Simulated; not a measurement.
# Bi started on a Zn site in zincblende ZnSe, 64 atoms, charge −1

All numbers come from an electronic-structure code (PAW, plane waves, no spin–orbit coupling) at the single k point (¼, ¼, ¼) without its symmetry partners. The atoms were relaxed with PBEsol in a fixed cell; other functionals are single points on those atoms unless said otherwise. The valence top and gap of the host come from its small cell on a dense mesh, with the band extrema sought between the mesh points, lined up by the mean potential, PBEsol gap 1.24 eV, HSE06 gap 2.50 eV. The charge correction uses an assumed dielectric constant of 8.6.

Relaxed structure:

```
Zn Bi Se
1.0
    11.26675    0.00000    0.00000
     0.00000   11.26675    0.00000
     0.00000    0.00000   11.26675
Zn Bi Se
31 1 32
Direct
  0.00170 0.00116 0.00117
  0.99968 0.00028 0.50194
  0.99903 0.50160 0.00034
  0.99785 0.50130 0.50139
  0.50172 0.99878 0.99953
  0.50153 0.99785 0.50126
  0.50144 0.50107 0.99823
  0.25088 0.25062 0.99922
  0.25406 0.25386 0.49290
  0.24997 0.75021 0.00289
  0.24703 0.76039 0.50689
  0.75100 0.24954 0.00228
  0.75966 0.24731 0.50670
  0.75247 0.75205 0.00099
  0.75008 0.74946 0.50914
  0.25072 0.99865 0.25064
  0.25002 0.00346 0.74989
  0.25265 0.49429 0.25272
  0.24676 0.50714 0.76114
  0.75086 0.00240 0.24957
  0.75257 0.00103 0.75221
  0.75958 0.50679 0.24759
  0.74979 0.50908 0.74904
  0.99851 0.25027 0.25045
  0.00406 0.24953 0.74977
  0.00361 0.74995 0.24955
  0.00169 0.75221 0.75227
  0.49658 0.25066 0.25095
  0.50788 0.24654 0.76100
  0.50768 0.76013 0.24709
  0.50956 0.74873 0.74866
  0.44955 0.45332 0.45652
  0.12625 0.12602 0.12625
  0.12516 0.12461 0.62201
  0.12451 0.62272 0.12386
  0.12589 0.62613 0.62630
  0.62425 0.12321 0.12310
  0.62651 0.12544 0.62638
  0.62653 0.62622 0.12562
  0.62486 0.62381 0.62341
  0.37668 0.37550 0.12058
  0.35058 0.35007 0.66070
  0.37587 0.87777 0.12277
  0.37808 0.87660 0.63026
  0.87735 0.37552 0.12313
  0.87691 0.37748 0.63025
  0.87693 0.87602 0.12619
  0.87709 0.87666 0.62756
  0.37685 0.11962 0.37516
  0.37595 0.12219 0.87869
  0.35261 0.65757 0.35221
  0.37826 0.63028 0.87680
  0.87757 0.12271 0.37574
  0.87719 0.12625 0.87594
  0.87693 0.63030 0.37765
  0.87681 0.62741 0.87646
  0.11899 0.37598 0.37545
  0.12211 0.37568 0.87900
  0.12228 0.87833 0.37584
  0.12690 0.87657 0.87620
  0.65389 0.35479 0.35489
  0.63083 0.37796 0.87684
  0.63083 0.87666 0.37791
  0.62769 0.87608 0.87616
```

Chemical potentials μ are those of reference phases of the elements at zero temperature by the same functional (the usual solids, diamond for C, grey Sn, and the molecules H2, N2, O2, F2, Cl2, Br2 and S8).

```tsv
functional	E(defect) − E(host) − Σ nμ + q·E_VBM (eV)	monopole (eV)	alignment (eV)	formation energy at E_F = VBM (eV)	moment (μB)	wall time, shared host
PBEsol	4.77	0.21	-0.14	4.84	0 (no spin)	9 s on NVIDIA GB200 (relaxation)
```

Question: Estimate the formation energy and moment that HSE06 gives on these atoms.

Answer: 6.27 eV at E_F = VBM (6.19 eV before the monopole term 0.21 eV and the alignment -0.13 eV), moment 0 (no spin).

Question: How does the monopole term follow by hand for this cubic cell?

Answer: q²·α·e²/(4πε₀)/(2εL) with the Madelung constant α = 2.837 and e²/4πε₀ = 14.40 eV·Å: 1 × 2.837 × 14.40 / (2 × 8.6 × 11.267) = 0.21 eV.

HSE06 one-electron levels near the gap (the ten most localised at most), from the host's valence top, not corrected for the charge's images:

| level (eV) | spin | filling | atoms sharing it | element of the atom with most weight |
| --- | --- | --- | --- | --- |
| -0.15 | both | 2.00 | 47.0 | spread |
| -0.14 | both | 2.00 | 46.6 | spread |
| 0.15 | both | 2.00 | 6.7 | Se |
| 2.12 | both | 2.00 | 5.2 | Bi |

The charge may sit partly in a band of the host, at the cell's one k point and not at the band edge; then the formation energy is too high and the charge correction doesn't apply as it stands.

All elements are taken at their own reference at once; growth conditions shift these energies, within the limits that competing phases set.

One k point and a cell of this size can leave errors of several tenths of an eV in such numbers.
